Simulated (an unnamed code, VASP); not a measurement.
# Si31O64 (V_Si): VASP beside the unnamed code, part 3 of 3

Wanted: the spread between two codes on one cell, functional and k mesh. The cell is taken from a series of runs on this material, whose earlier steps may have relaxed, scaled, displaced or heated it; both programs get it as it stands.

VASP 6.6.1 and the unnamed code.

So far. Step 6 (VASP: single point, PBEsol, pair 2): The run ends at a pressure of 4.40 GPa, with forces up to 0.96 eV/Å.

**9. VASP: single point, PBEsol, pair 3**

Level of this step: PBEsol, spin-polarised from a ferromagnetic start; plane waves and PAW (Si, O) (VASP).

The same cell, functional, mesh and smearing now go to VASP, with its own data sets.

The input, INCAR:

```
SYSTEM = Si31O64
PREC = Accurate
ENCUT = 520
EDIFF = 1E-06
NELM = 200
ISMEAR = -1
SIGMA = 0.01
LREAL = Auto
ALGO = Normal
GGA = PS
NELECT = 509
NBANDS = 328
ISPIN = 2
MAGMOM = 0 0 0 -0 0 -0 -0 -0 -0 -0 -0 -0 -0 -0 0 -0 -0 -0 -0 0 -0 -0 0 -0 0 -0 -0 -0 0 -0 -0 -0 -0 -0 -0 -0 0 -0 0 -0 -0.01 -0 -0 0 0.08 0 0.07 0.01 -0 0.02 0 0 -0 0.01 0 0.01 0 0.01 0 0 0 0.01 0.01 0.06 -0 0.02 0 0.01 0 0 -0 0.02 0 -0 -0 0.02 0.01 -0 0 0 0 0.03 0 0.25 0.01 0.11 0 0.07 -0 0 -0 0 -0 0 -0
LORBIT = 11
LWAVE = .FALSE.
LCHARG = .FALSE.
ISIF = 2
ISYM = 0
NUPDOWN = 1
LASPH = .TRUE.
GGA_COMPAT = .FALSE.
NCORE = 2
```

The input, POSCAR:

```
Si31O64
1.0
    0.0000000000      8.3695907132      5.3368094992
    8.3695907132      0.0000000000      5.3368094992
    8.3695907132      8.3695907132      0.0000000000
Si O
31 64
Direct
    0.0007125875      0.0004964742      0.9993200055
    0.2492990525      0.2502425562      0.2500756183
[... 1 atom line left out ...]
    0.3776440685      0.3773715237      0.3730788245
[... 1 atom line left out ...]
    0.2593175521      0.2588447662      0.7405152073
[... 1 atom line left out ...]
    0.3776703522      0.3783273996      0.8706743886
[... 3 atom lines left out ...]
    0.3744508059      0.8735898942      0.3772884634
[... 2 atom lines left out ...]
    0.1279074831      0.6206214435      0.6246703616
[... 2 atom lines left out ...]
    0.7497692801      0.2499056567      0.2510729774
[... 1 atom line left out ...]
    0.8699123300      0.3798129699      0.3752265707
[... 1 atom line left out ...]
    0.7498386241      0.2498327448      0.7494262069
    0.6203682401      0.1289245388      0.6253592967
[... 2 atom lines left out ...]
    0.7458052533      0.7409921525      0.2568148722
    0.6219318852      0.6223081123      0.1289807788
[... 2 atom lines left out ...]
    0.6230449374      0.6222549777      0.6262114909
[... 10 atom lines left out ...]
    0.2508795642      0.2510287469      0.9025110603
[... 1 atom line left out ...]
    0.2507385292      0.2506722730      0.5953511582
    0.0278552562      0.2212981056      0.8751656732
    0.2611848267      0.4694211397      0.6353800983
    0.2214310910      0.0276607684      0.8753680861
    0.4693067885      0.2616478422      0.6334944835
    0.0034665799      0.4991129625      0.1507174743
    0.2483699623      0.7507431202      0.4032046393
    0.0036046095      0.4987456606      0.3465746219
[... 3 atom lines left out ...]
    0.2208640366      0.5285909393      0.3748271801
    0.4708961857      0.7779993013      0.1252488893
[... 2 atom lines left out ...]
    0.9974205383      0.5001633117      0.8489265699
    0.2497022751      0.7502588986      0.5971939801
[... 2 atom lines left out ...]
    0.2214408225      0.5288201967      0.8753584483
    0.4712727245      0.7789698509      0.6251795550
    0.4999454135      0.9999069094      0.1528442687
    0.7505342175      0.2497490457      0.4025105142
[... 2 atom lines left out ...]
    0.5288418573      0.2210983372      0.3744410202
    0.7787436270      0.4712736086      0.1241316314
[... 2 atom lines left out ...]
    0.5008286622      0.9965591485      0.6534122055
[... 2 atom lines left out ...]
    0.7499141489      0.2490418169      0.5977722489
    0.5282502594      0.2204732696      0.8766941540
    0.7785863028      0.4707055614      0.6253661675
[... 2 atom lines left out ...]
    0.4999587477      0.4996146515      0.1482374377
    0.7492162505      0.7500313155      0.4041675107
    0.4999466467      0.4987425016      0.3408281355
    0.7500861685      0.7491807997      0.0963861923
    0.5326413567      0.7416993220      0.3581515460
    0.7790980367      0.9717385210      0.1248054081
    0.7385356793      0.5324512988      0.3657111935
    0.9733068777      0.7790017116      0.1239648979
    0.5003929919      0.5009153665      0.6585868666
[... 1 atom line left out ...]
    0.5004365512      0.4996366009      0.8513674691
[... 4 atom lines left out ...]
    0.9718949567      0.7779480629      0.6252536287
```

The input, KPOINTS:

```
Points of the shifted mesh
1
Reciprocal
 0.2500000000  0.2500000000  0.2500000000 1
```

The projector-augmented-wave data sets are Si and O (PBE family, release 64).

Command:

```sh
$ mpirun -np 8 vasp_std
```

Numbers of over 12 decimals in the logs are rounded to 6 here.

Log:

```text
[... set-up lines as in an earlier step ...]
 entering main loop
       N       E                     dE             d eps       ncg     rms          rms(c)
DAV:   1     0.279043480334E+04    0.27904E+04   -0.28498E+05  1312   0.153E+03
DAV:   2    -0.644859315806E+03   -0.34353E+04   -0.33615E+04  1528   0.343E+02
DAV:   3    -0.819298251206E+03   -0.17444E+03   -0.17294E+03  1600   0.782E+01
DAV:   4    -0.821550250196E+03   -0.22520E+01   -0.22432E+01  1560   0.969E+00
DAV:   5    -0.821586949047E+03   -0.36699E-01   -0.36646E-01  1536   0.111E+00BRMIX: very serious problems
 the old and the new charge density differ
 old charge density:   508.00000 new  509.00000
    0.675E+01
DAV:   6    -0.756661552981E+03    0.64925E+02   -0.24495E+02  1504   0.277E+01    0.328E+01
DAV:   7    -0.757973793164E+03   -0.13122E+01   -0.33322E+01  1568   0.901E+00    0.192E+01
DAV:   8    -0.757619099269E+03    0.35469E+00   -0.70162E+01  1880   0.800E+00    0.124E+01
DAV:   9    -0.757032380673E+03    0.58672E+00   -0.85565E+00  1784   0.560E+00    0.105E+01
[...]
DAV:  26    -0.755861702602E+03   -0.98572E-06   -0.11514E-05   976   0.387E-03    0.852E-03
DAV:  27    -0.755861703703E+03   -0.11008E-05   -0.11319E-05   960   0.359E-03    0.613E-03
DAV:  28    -0.755861704401E+03   -0.69753E-06   -0.60922E-06   816   0.271E-03
   1 F= -.75586170E+03 E0= -.75586130E+03  d E =-.807682E-03  mag=     1.0000
```

From OUTCAR (step 9):

```text
  Total       34.1249475     33.3684243     35.9687777      4.1259210      0.9009958      0.7285195
  in kB       73.1244204     71.5033095     77.0754599      8.8412029      1.9306930      1.5611033
  external PRESSURE =      73.9010633 kB  Pullay stress =       0.0000000 kB

 POSITION                                       TOTAL-FORCE (eV/Angst)
 -----------------------------------------------------------------------------------
      8.36805      8.36986      0.00645         0.048326     -0.047216     -0.016376
      4.18746      4.17956      2.66596        -0.039977      0.007719     -0.014712
      2.09100      2.08990      1.34171        -0.059034     -0.049334      0.081526
      6.28096      6.28324      4.02937         0.100647      0.098042      0.057218
      4.19004     12.54775      5.33178        -0.014024      0.004340      0.012778
      8.36423      8.36819      2.76533         0.083843     -0.062083      0.334054
      6.27765      6.27734      1.33926         0.069070      0.056195      0.064470
     10.45363     10.44813      4.03462        -0.127704     -0.076955      0.065883
      4.18759      0.00564      2.66985        -0.107481     -0.135325     -0.045863
      8.37506      4.19080      5.33195         0.047668      0.088696      0.054867
      6.28332      2.08621      4.00366         0.039016     -0.026497     -0.028132
[...]
9.20530      7.45557      6.80091         0.213742      0.245053     -0.135205
      9.17762      7.56530      9.34388         0.009850      0.022204      0.102266
[...]
-----------------------------------------------------------------------------------
    total drift:                               -0.010009      0.000183     -0.012733

  FREE ENERGIE OF THE ION-ELECTRON SYSTEM (eV)
  ---------------------------------------------------
  free  energy   TOTEN  =      -755.8617044007 eV

  energy  without entropy=     -755.8608967189  energy(sigma->0) =     -755.86130056

 magnetization (x)
# of ion       s       p       d       tot
------------------------------------------
    1       -0.000   0.000   0.000   0.000
    2       -0.000  -0.000   0.000  -0.000
    3        0.000   0.000   0.000   0.000
    4       -0.000  -0.000   0.000  -0.001
    5       -0.000   0.000   0.000   0.000
    6       -0.001   0.000   0.000  -0.001
    7       -0.000   0.000   0.000   0.000
    8       -0.000  -0.001   0.000  -0.001
    9       -0.000  -0.000   0.000  -0.000
   10       -0.000  -0.000   0.000  -0.000
   11       -0.000  -0.000   0.000  -0.000
   12       -0.001  -0.001   0.000  -0.002
   13       -0.000  -0.000   0.000  -0.001
[...]
--------------------------------------------------
tot          0.013   0.847   0.000   0.860

[... 1 part as in an earlier step ...]

[... 2 further parts left out ...]
[key lines of the parts left out:]
E-fermi :   7.6749
```

The cell is charged against a uniform background.

The run ends at a pressure of 7.39 GPa, with forces up to 0.76 eV/Å.

**10. Side by side**

Compared:

| quantity | unnamed code | VASP | difference |
| --- | --- | --- | --- |
| total moment, fixed by the input (μB) | 1.00 | 1.00 | 0.00 |
| moment on O84 (μB) | 0.25 | 0.27 | -0.02 |
| moment on O86 (μB) | 0.11 | 0.12 | -0.01 |
| moment on O45 (μB) | 0.08 | 0.09 | 0.00 |
| moment on O88 (μB) | 0.07 | 0.07 | -0.01 |
| moment on O47 (μB) | 0.07 | 0.07 | -0.01 |
| moment on O64 (μB) | 0.06 | 0.06 | 0.00 |

Forces on 10 of the 95 atoms, those with the largest forces and the largest differences (eV/Å; atoms numbered as in POSCAR):

| atom | unnamed code x, y, z | VASP x, y, z |
| --- | --- | --- |
| Si6 | 0.079, -0.058, 0.367 | 0.084, -0.062, 0.334 |
| Si12 | -0.716, 0.341, 0.139 | -0.691, 0.304, 0.124 |
| Si15 | -0.120, 0.378, 0.042 | -0.067, 0.334, 0.067 |
| Si17 | 0.220, 0.163, 0.009 | 0.226, 0.172, 0.011 |
| Si23 | 0.122, -0.220, 0.032 | 0.068, -0.165, 0.057 |
| Si26 | 0.359, -0.456, -0.453 | 0.376, -0.474, -0.427 |
| O64 | 0.056, -0.370, 0.211 | 0.039, -0.391, 0.205 |
| O82 | 0.119, 0.057, 0.058 | 0.193, 0.133, 0.060 |
| O84 | 0.210, 0.241, -0.114 | 0.214, 0.245, -0.135 |
| O88 | -0.077, -0.025, -0.015 | -0.153, -0.104, -0.016 |

The forces differ by 21 meV/Å r.m.s., which is 20.0 % of the r.m.s. force of 0.107 eV/Å (both taken over all components). The cell carries a charge of -1 e against a uniform background, so its pressure also hangs on how the neutralising background is counted, and in a defect's cell a gap may be the spacing between its levels.

**11. Summary of results**

| Item | Value |
| --- | --- |
| r.m.s. force difference (single point, PBEsol, pair 1) | 21 meV/Å |
| r.m.s. force difference (single point, PBEsol, pair 2) | 20 meV/Å |
| r.m.s. force difference (single point, PBEsol, pair 3) | 21 meV/Å |

What this shows: The r.m.s. force difference is 21 meV/Å (single point, PBEsol, pair 3), beyond the 12 meV/Å picked in this series as the mark of a large difference. What causes the difference of the single point, PBEsol, pair 1 pair stays open here. What causes the difference of the single point, PBEsol, pair 2 pair stays open here. What causes the difference of the single point, PBEsol, pair 3 pair stays open here. 2 further pairs of this series are not shown here. Such differences can come from data sets, numerical settings and the points named under the comparisons, not from the functional's error against experiment.

[Lines on the potential files, build, host, timing and source positions are cut from VASP's logs without a mark.]

[Logs are printed without paths, hosts, clocks, repeated set-up lines and the standing remarks that a program may print on its own settings, such as how far it seeks lower states.]

[Hosts, paths, dates, database ids (printed as entryN), source tags and the programs' standing remarks are cut or masked in the printed files.]

[VASP runs that did not converge can be left out without a line of their own.]
